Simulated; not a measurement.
Input

```yaml
crystal:
  lattice:
    - [4.6281044024, 0.0, 0.0]
    - [-2.3140522012, 4.0080559839, 0.0]
    - [0.0, 0.0, 2.8630345507]
  atoms:
    - { symbol: Ti, position: [1.0, 1.0, 0.0] }
    - { symbol: Ti, position: [0.3333333333, 0.6666666667, 0.5] }
    - { symbol: Ti, position: [0.6666666667, 0.3333333333, 0.5] }
hamiltonian:
  xc: r2scan
  pseudopotentials:
    kind: paw
    paw:
      Ti: "pseudopotentials/Ti.paw"
basis:
  ecutwfc: 500
  fft_grid_basis: typed
kpoints:
  mp_grid: { grid: [9, 9, 13], shift: [0, 0, 0] }
magnetization:
  spin_polarized: false
scf:
  occupations: { method: fermi_dirac, width: 0.1 }
  lower_state_search: "off"
output:
  stress: true
  write_density: true
  write_potential: true
  elf: true
  volumetric_format: npy
```

and its output:

```
Engine: dft, x86_64-unknown-linux-gnu
Pseudopotentials: kind: paw
Pseudopotential: Ti, paw, valence charge 12, recommended cutoff 500 eV (meta_gga) 
Functional definition: r2SCAN
  parameter k0 = 0.174
  parameter k1 = 0.065
  parameter a1 = 4.9479
  exchange = r2scan_x(k0 = k0, k1 = k1, a1 = a1)
  correlation = r2scan_c
Crystal: 3 atoms, lattice volume = 53.108 Å³
Basis set: ecut = 500 eV, 1349 PW (Γ), exchange–correlation on 144×144×96 points (64 copies of the dense FFT grid, shifted against one another)
Bands: 22, of which v1, the nominal top of the filled ones, is band 18 counted from 1 (17 counted from 0)
Symmetry: 24 space group operations
Space group: P6/mmm (ITA 191), of the structure as read, at distance tolerance 3.8e-5 Å
k-points: 84 of 1053
Non-local potential: Ti, projectors of the file, l = 0: 3, l = 1: 2, l = 2: 3, l = 3: 1
PAW form: soft (Blöchl's): semilocal exchange-correlation on the pseudo side does not see the compensation charge
PAW frozen core: Ti, regenerated for the run's functional (the file was generated under x = pbe(κ = 0.804, μ = 0.2195149727645171), c = pbe(β = 0.06672455060314922))
PAW one-centre angular grid: Ti, 590 points (default); XC on 160 Gauss nodes
Initial density: superposition of atomic densities (neutral atoms: chi_scale 0, normalization atom), corrected by the library's trained network
Initial wavefunctions: pseudopotential atomic-orbital guess
Functional: x = r2scan, c = r2scan; τ floored in thin density (d = 2e-4 eV/Å³)
SCF iter   1: F=-7513.058780 eV  HF=-7513.127869 eV  |F-HF|=6.91e-2  |Δ(HF+E_count)|=         —  Δρ=1.90e-2  dr2=1.89e-1  dr2_τ=2.43e-2  ethr=1.77e-3  ⟨swp⟩=4.0  Hψ=6657  notcnv=0
SCF iter   2: F=-7513.109060 eV  HF=-7513.176001 eV  |F-HF|=6.69e-2  |Δ(HF+E_count)|=   4.81e-2  Δρ=9.70e-3  dr2=8.51e-2  dr2_τ=4.52e-3  ethr=5.24e-4  ⟨swp⟩=2.1  Hψ=4307  notcnv=0
SCF iter   3: F=-7511.808042 eV  HF=-7513.292900 eV  |F-HF|=1.48e0  |Δ(HF+E_count)|=   1.17e-1  Δρ=3.72e-2  dr2=1.60e0  dr2_τ=4.20e-2  ethr=2.36e-4  ⟨swp⟩=3.5  Hψ=4183  notcnv=0  recentre
SCF iter   4: F=-7513.171690 eV  HF=-7513.170089 eV  |F-HF|=1.60e-3  |Δ(HF+E_count)|=   1.23e-1  Δρ=2.64e-3  dr2=1.96e-3  dr2_τ=2.94e-4  ethr=2.36e-4  ⟨swp⟩=2.1  Hψ=3132  notcnv=0
SCF iter   5: F=-7513.166056 eV  HF=-7513.172366 eV  |F-HF|=6.31e-3  |Δ(HF+E_count)|=   2.28e-3  Δρ=2.45e-3  dr2=7.03e-3  dr2_τ=1.78e-4  ethr=5.44e-6  ⟨swp⟩=2.0  Hψ=4013  notcnv=0
SCF iter   6: F=-7513.171963 eV  HF=-7513.171951 eV  |F-HF|=1.20e-5  |Δ(HF+E_count)|=   4.14e-4  Δρ=2.41e-4  dr2=1.80e-5  dr2_τ=1.56e-6  ethr=5.44e-6  ⟨swp⟩=2.0  Hψ=2671  notcnv=0
SCF iter   7: F=-7513.171938 eV  HF=-7513.171969 eV  |F-HF|=3.14e-5  |Δ(HF+E_count)|=   1.80e-5  Δρ=1.81e-4  dr2=3.46e-5  dr2_τ=7.68e-7  ethr=4.99e-8  ⟨swp⟩=2.0  Hψ=3418  notcnv=0
SCF iter   8: F=-7513.171966 eV  HF=-7513.171967 eV  |F-HF|=4.51e-7  |Δ(HF+E_count)|=   2.40e-6  Δρ=2.15e-5  dr2=5.31e-7  dr2_τ=1.40e-8  ethr=4.99e-8  ⟨swp⟩=2.0  Hψ=2233  notcnv=0
SCF iter   9: F=-7513.171967 eV  HF=-7513.171967 eV  |F-HF|=4.27e-9  |Δ(HF+E_count)|=   2.33e-8  Δρ=2.60e-6  dr2=5.86e-9  dr2_τ=1.40e-10  ethr=2.78e-10  ⟨swp⟩=7.2  Hψ=9898  notcnv=0
SCF 1 converged in 9 iterations: F = -7513.171967 eV  dr2 = 5.86e-9
SCF converged after 9 iterations
Free energy (F): -7513.171967 eV
Harris-Foulkes:  -7513.171967 eV  (|F-HF|=4.27e-9)
Internal energy: -7513.081520 eV  (E = F + TS)
E sigma→0 (E₀):  -7513.126744 eV
Entropy (-TS):   -0.090447 eV (-30.149 meV/atom)
Fermi energy:    12.979037 eV
--- Per-component energies (eV) ---
  E_band       = -525.415417
  E_kinetic    = 815.273459
  E_local      = -2469.198816  (includes V_loc(G=0)·N_el)
  E_nonlocal   = 22.016975
  E_hartree    = 1008.171387
  E_xc         = -277.914380
  E_vxc        = -397.153693  (∫ρ·V_xc dr)
  E_paw        = -3169.973838  (= ΣΔE_a)
  E_vpaw       = -540.005593  (= ΣTr[D̂ρ^β])
  E_aug_tail   = 0.000297  (compensation charges beyond the density's cutoff)
  E_vtau       = 27.308219  (kinetic-family band-sum trace: ∫τ·v_τ [+ j·A + Jᵃ·Aᵃ] dr)
  E_ewald      = -3440.696233
  E_core_change = -0.760371  (= ΣΔE_core)
  E_smearing   = -0.090447  (= −TS)
  E_closure    = 0.000000  (closes the sum)
  Σ components = -7513.171967   (vs F -7513.171967, Δ=0.00e0)
--- Stress (GPa, compression-positive) ---
       -4.234782       0.000000       0.000000
        0.000000      -4.234782       0.000000
        0.000000       0.000000      -4.492757
  P = ⅓ Tr σ = -4.3208 GPa (-43.208 kbar)
--- Band table (eV; the first three rows and the last of 84) ---
  k-point 0: bands = ["-46.3424", "-46.1061", "-45.9594", "-21.5801", "-21.5801", "-21.5017", "-21.5017", "-21.2464", "-21.0576", "-20.9814", "-20.9567", "-20.9567", "6.5288", "11.0749", "12.2236", "12.2236", "12.2452", "12.2452", "13.0081", "13.7944", "14.3864", "14.3864"]
  k-point 1: bands = ["-46.3389", "-46.1039", "-45.9568", "-21.5748", "-21.5748", "-21.4984", "-21.4984", "-21.2685", "-21.0845", "-21.0038", "-20.9572", "-20.9572", "6.6652", "11.1731", "12.1623", "12.1623", "12.1669", "12.1669", "13.1821", "13.9066", "14.3374", "14.3374"]
  k-point 2: bands = ["-46.3292", "-46.0977", "-45.9493", "-21.5598", "-21.5598", "-21.4893", "-21.4893", "-21.3295", "-21.1592", "-21.0659", "-20.9587", "-20.9587", "7.0631", "11.4295", "11.9363", "11.9363", "12.0134", "12.0134", "13.6876", "14.2386", "14.2704", "14.2704"]
  k-point 83: bands = ["-46.2813", "-45.9911", "-45.9911", "-21.7366", "-21.5832", "-21.5832", "-21.3832", "-21.3424", "-21.3424", "-21.2083", "-21.2083", "-20.9004", "10.3358", "11.4359", "11.4359", "11.8533", "11.8533", "11.9469", "13.5766", "13.5766", "13.9822", "13.9822"]
```

Command:

```sh
dft run input.yaml --threads 1 --pin off --max-ram 3584MiB --backend cpu --events-out ev --progress --plain --runs-dir out
```

On 1 thread of Intel(R) Xeon(R) Platinum 8259CL CPU @ 2.50GHz (Skylake/Cascade Lake) (shared host) this took about 21 s of wall time and 21 s of CPU time.
